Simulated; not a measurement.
Computed with DFT PBE, scalar-relativistic, plane waves, PAW. All cells share a 420 eV cutoff and Γ-centred k meshes spaced at most about 0.3 Å⁻¹ (2π included). No spin polarisation.

All energies are static (0 K, no zero-point motion).

Question: Order these relaxed structures of SnPb2O3 by energy, lowest first, with the energy over the lowest of them.
A. Space group P-4m2 (No. 115), tetragonal, a = 3.467 Å, c = 9.770 Å. Sn is surrounded by 4 O at 2.45 Å; Pb is surrounded by 1 O at 2.28 Å and 4 O at 2.52 Å; O on a site of symmetry 2mm has 1 Pb at 2.28 Å and 4 Pb at 2.52 Å; around O on a site of symmetry -4m2 lie 4 Sn at 2.45 Å.
B. Space group P4mm (No. 99), tetragonal, a = 3.984 Å, c = 16.131 Å. Sn on its first site has 4 O at 2.26 Å; around Sn on its second site lie 4 O at 2.26 Å; around Pb on its first site lie 4 O at 2.32 Å; O on its first site is surrounded by 2 Sn at 2.26 Å, 2 Pb at 2.36 Å and 4 O at 2.82 Å; 5 more sites not described.

Answer: B (0 meV/atom), A (268 meV/atom). Counting O atoms around Pb and Sn (those within 1.25 times the shortest such distance or 1.15 times the sum of covalent radii, 1.27 where that leaves under three; a plus sign parts nearer from farther groups; the shortest distance is added where it exceeds 1.18 times the sum of covalent radii): B has Sn 4, Pb 4; A has Sn 4 from 2.5 Å, Pb 1+4. Both come from invented guesses.

Weakly bound directions are ill-defined at this level, which has no dispersion term (P4mm, P-4m2), and this can change margins and order among such cells. Spin–orbit coupling, which can matter for Pb, is left out. Cells relaxed within their symmetry can be saddle points. Some structure types and database cells were kept out of the candidates from the start, so a known form may be missing.
